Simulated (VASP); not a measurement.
# SnO: relaxation of the cell

SnO, Pmn2_1 (no. 31), 4 atoms in the cell. PBE with D4; PAW potentials Sn_d, O (PBE set).

The cell is changed on purpose: volume scaled by 1.1.

What the run is for: cell; Relaxation passes: 3.

## Input

INCAR.step1:
```
SYSTEM = SnO
GGA = PE
IVDW = 13
ISMEAR = 0
SIGMA = 0.03
LWAVE = .FALSE.
LCHARG = .FALSE.
NSW = 80
PREC = Accurate
LASPH = .TRUE.
LREAL = .FALSE.
ALGO = Normal
EDIFF = 1E-7
NELM = 120
GGA_COMPAT = .FALSE.
IBRION = 2
ISIF = 3
EDIFFG = -0.002
NELMIN = 4
ENCUT = 840
EFERMI = MIDGAP
KPAR = 4
POTIM = 0.5
```

INCAR.step4, as INCAR.step1 but for:
```
- NSW = 80
- IBRION = 2
- ISIF = 3
- EDIFFG = -0.002
- NELMIN = 4
- POTIM = 0.5
+ ISIF = 2
```

KPOINTS:
```
Automatic mesh
0
Gamma
  8 5 7
  0 0 0
```

POSCAR.step1:
```
SnO
1.0
    3.4633049488      0.0000000000      0.0000000000
    0.0000000000      5.8572647322      0.0000000000
    0.0000000000      0.0000000000      4.3582556791
Sn O
2 2
Direct
    0.5000000000      0.7680910000      0.0131440000
    0.0000000000      0.2319090000      0.5131440000
    0.5000000000      0.1087500000      0.2368570000
    0.0000000000      0.8912500000      0.7368570000
```

Commands (each step's output is kept before the next begins):
```
cat potpaw_PBE.64/Sn_d/POTCAR potpaw_PBE.64/O/POTCAR > POTCAR
cp INCAR.step1 INCAR
cp POSCAR.step1 POSCAR
mpirun -np 4 vasp_std > vasp.out
cp CONTCAR POSCAR
mpirun -np 4 vasp_std > vasp.out
cp CONTCAR POSCAR
mpirun -np 4 vasp_std > vasp.out
cp CONTCAR POSCAR
cp INCAR.step4 INCAR
mpirun -np 4 vasp_std > vasp.out
```

## Result

- Volume (A^3): 73.962
- Pressure left (GPa): 0.00
- Ionic steps: 57
- SCF steps in all: 473

Ionic steps, some left out (each pass sets up its plane waves anew for its first cell):

| Pass | Energy (eV) | Largest force (eV/A) | Volume (A^3/atom) | Pressure (GPa) | SCF steps |
|---|---|---|---|---|---|
| 1 | -23.33700 | 1.0705 | 22.1023 | -5.89 | 17 |
| 1 | -23.41455 | 0.1278 | 20.8570 | -0.92 | 12 |
| 1 | -23.41533 | 0.4848 | 20.2710 | 0.52 | 11 |
| 1 | -23.41947 | 0.2523 | 20.5134 | -0.44 | 9 |
| 1 | -23.43767 | 0.0566 | 19.8922 | -0.20 | 11 |
| 1 | -23.44024 | 0.0799 | 19.6881 | -0.07 | 9 |
| 1 | -23.44465 | 0.1248 | 19.1838 | 0.30 | 9 |
| 1 | -23.44635 | 0.0792 | 19.1192 | -0.24 | 8 |
| 1 | -23.44774 | 0.0893 | 18.9663 | 0.09 | 9 |
| 1 | -23.45151 | 0.0334 | 18.8566 | 0.04 | 10 |
| 2 | -23.45619 | 0.0007 | 18.4928 | 0.00 | 4 |
| 3 | -23.45618 | 0.0008 | 18.4928 | -0.02 | 17 |
| 3 | -23.45618 | 0.0044 | 18.4878 | 0.01 | 7 |
| 3 | -23.45618 | 0.0037 | 18.4891 | 0.00 | 6 |
| 3 | -23.45618 | 0.0036 | 18.4887 | 0.02 | 4 |
| 3 | -23.45618 | 0.0038 | 18.4890 | 0.01 | 4 |
| 3 | -23.45618 | 0.0012 | 18.4916 | -0.02 | 6 |
| 3 | -23.45619 | 0.0021 | 18.4901 | 0.01 | 4 |
| 3 | -23.45619 | 0.0007 | 18.4909 | -0.02 | 4 |
| 3 | -23.45619 | 0.0011 | 18.4905 | 0.00 | 4 |

The volume after each pass is 18.5026, 18.4928, 18.4905 A^3/atom.

VASP 6.6.1 took 1700 s on 4 cores (Intel Xeon 6975P-C (Granite Rapids)), a shared host.
